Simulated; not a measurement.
What does the program print for the nuclei with this input?

The cell is a Materials Project structure (computed, not necessarily an observed phase) whose atoms were relaxed with PBE, the cell held.

```yaml
crystal:
  lattice:
    - [8.76807293, 0.0, 0.0]
    - [0.0, 5.72012801, 0.0]
    - [0.0, 0.0, 7.27132597]
  atoms:
    - { symbol: K, position: [0.8242028751, 0.75, 0.8351899727] }
    - { symbol: K, position: [0.1757971249, 0.25, 0.1648100273] }
    - { symbol: K, position: [0.6757971249, 0.25, 0.3351899727] }
    - { symbol: K, position: [0.3242028751, 0.75, 0.6648100273] }
    - { symbol: Al, position: [0.5702530522, 0.25, 0.8205597027] }
    - { symbol: Al, position: [0.4297469478, 0.75, 0.1794402973] }
    - { symbol: Al, position: [0.9297469478, 0.75, 0.3205597027] }
    - { symbol: Al, position: [0.0702530522, 0.25, 0.6794402973] }
    - { symbol: H, position: [0.9201431355, 0.9798996535, 0.1876462564] }
    - { symbol: H, position: [0.0798568645, 0.4798996535, 0.8123537436] }
    - { symbol: H, position: [0.5798568645, 0.0201003465, 0.6876462564] }
    - { symbol: H, position: [0.4201431355, 0.5201003465, 0.3123537436] }
    - { symbol: H, position: [0.0798568645, 0.0201003465, 0.8123537436] }
    - { symbol: H, position: [0.9201431355, 0.5201003465, 0.1876462564] }
    - { symbol: H, position: [0.4201431355, 0.9798996535, 0.3123537436] }
    - { symbol: H, position: [0.5798568645, 0.4798996535, 0.6876462564] }
    - { symbol: H, position: [0.7178275059, 0.25, 0.9569566412] }
    - { symbol: H, position: [0.2821724941, 0.75, 0.0430433588] }
    - { symbol: H, position: [0.7821724941, 0.75, 0.4569566412] }
    - { symbol: H, position: [0.2178275059, 0.25, 0.5430433588] }
    - { symbol: H, position: [0.0899519768, 0.75, 0.433312254] }
    - { symbol: H, position: [0.9100480232, 0.25, 0.566687746] }
    - { symbol: H, position: [0.4100480232, 0.25, 0.933312254] }
    - { symbol: H, position: [0.5899519768, 0.75, 0.066687746] }
kpoints:
  mp_grid: { grid: [3, 5, 4] }
scf:
  occupations: { method: fermi_dirac, width: 0.02 }
hamiltonian:
  xc: lda
  pseudopotentials: { kind: paw }
output:
  forces: true
  stress: true
  populations: true
  efg:
    quadrupole_moments_barn: { K: 0.0603, Al: 0.1466, H: 0.00285783 }
    contact_densities: true
```

```sh
dft run input.yaml --threads 4 --pin off --max-ram 10240MiB --backend cpu --events-out ev --progress --plain --runs-dir out
```

Of the output, the block on the nuclei alone is shown; the set-up, the SCF iterations, energies, forces and stress are cut. One atom of each set with nearly equal values is shown.

```
--- PAW observables at the nuclei: V_zz in 10²¹ V/m², potentials from the cell's mean, atoms counted from 1 ---
  atom   1  K  V_zz =    -0.540916   η = 0.6224   by run symmetry: allowed   C_q = -0.7887 MHz
            electrostatic potential = -2060.535753 V   contact ρ = 34516.446481 e/Å³
  atom   5  Al V_zz =    -0.378353   η = 0.6360   by run symmetry: allowed   C_q = -1.3412 MHz
            electrostatic potential = -1223.861448 V   contact ρ = 9983.923885 e/Å³
  atom   9  H  V_zz =    +0.843036   η = 0.0363   by run symmetry: allowed   C_q = +0.0583 MHz
            electrostatic potential = -36.851972 V   contact ρ = 2.741498 e/Å³
  atom  17  H  V_zz =    +0.860616   η = 0.0320   by run symmetry: allowed   C_q = +0.0595 MHz
            electrostatic potential = -36.822684 V   contact ρ = 2.716775 e/Å³
  atom  21  H  V_zz =    +0.979176   η = 0.0003   by run symmetry: allowed   C_q = +0.0677 MHz
            electrostatic potential = -36.787153 V   contact ρ = 2.727259 e/Å³
```

Hardware: 4 threads of Intel Xeon Platinum 8488C (Sapphire Rapids) (x86_64; 16 cores open to the job, memory cap 10.0 GiB, no GPU), a shared host with a load of 0.2 a core. Wall time 5.1 s, CPU time 18 s, peak memory 0.95 GiB.
